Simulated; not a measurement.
## A free-standing layer: C (triangular monolayer)

A guessed layer is relaxed in its plane on PAW files, symmetry kept. The start:

```yaml
crystal:
  lattice:
    - [1.52000, 0.00000, 0.00000]
    - [-0.76000, 1.31636, 0.00000]
    - [0.00000, 0.00000, 22.00000]
  atoms:
    - { symbol: C, position: [0.00000, 0.00000, 0.50000] }
```

Level of theory: DFT with PBE, scalar-relativistic, in the program; a Γ-centred 21×21×1 k mesh, Fermi–Dirac smearing of 0.03 eV, no spin polarisation. LAPW: all electrons, basis error target 1 meV/atom; PAW: frozen-core files, cutoff 420 eV.

The relaxation takes a 24×24×1 mesh and no images along the normal. Single points take 16 Å of vacuum and a dipole correction. Whether the layer is stable against distortions or other structures wasn't tested.

Q: What geometry does it relax to?

A: a = 1.725 Å, flat, shortest distance 1.725 Å. LAPW, relaxing on from there, ends at a = 1.713 Å. The cell:
```
CELL_PARAMETERS angstrom
1.72539 0.00000 0.00000
-0.86269 1.49423 0.00000
0.00000 0.00000 16.00000
ATOMIC_POSITIONS crystal
C 0.00000 0.00000 0.50000
```

Q: What are its gap and its levels against the vacuum?

A: LAPW: no gap, work function 4.33 eV. PAW: no gap, work function 4.33 eV.

Q: How does its energy compare with the elements (C graphite)?

A: It lies at +3.949 eV/atom by LAPW and +3.951 eV/atom by PAW. PBE lacks dispersion, which leaves layered or molecular solids underbound, be they references or the compound itself.

Q: Both vectors of the plane are scaled by 0.92, heights and fractions held. What does LAPW give?

A: The energy rises by 300.5 meV/atom, the mean stress in the plane is 30.3 N/m (positive in compression), and the sheet is: no gap, work function 2.92 eV. Read as harmonic, ΔE/(A·ε²) = C11 + C12 ≈ 290 N/m with the atoms clamped, a rough figure, since a strain of this size isn't harmonic.

Q: A field of 0.5 V/Å is applied along the normal, atoms held. What follows?

A: LAPW finds an induced dipole of 0.0160 e·Å a cell (PAW 0.0160), that is 2.24 Å for 4πα over the area, against 0.00 Å between the outer atoms; the gap is zero (PAW zero).

Cost: 8 timed runs behind this took 1.1 to 16 s of wall time each (median 5.2 s), on 1 to 2 threads of Intel Xeon Platinum 8559C (Emerald Rapids) or Intel Xeon at 2.5 GHz (Skylake/Cascade Lake). Launch command of the longest: `dft run input.yaml --threads 2 --pin off --max-ram 4096MiB --backend cpu --events-out ev --progress --plain --runs-dir out`. The hosts were shared, so the times are rough. The program was a development build.
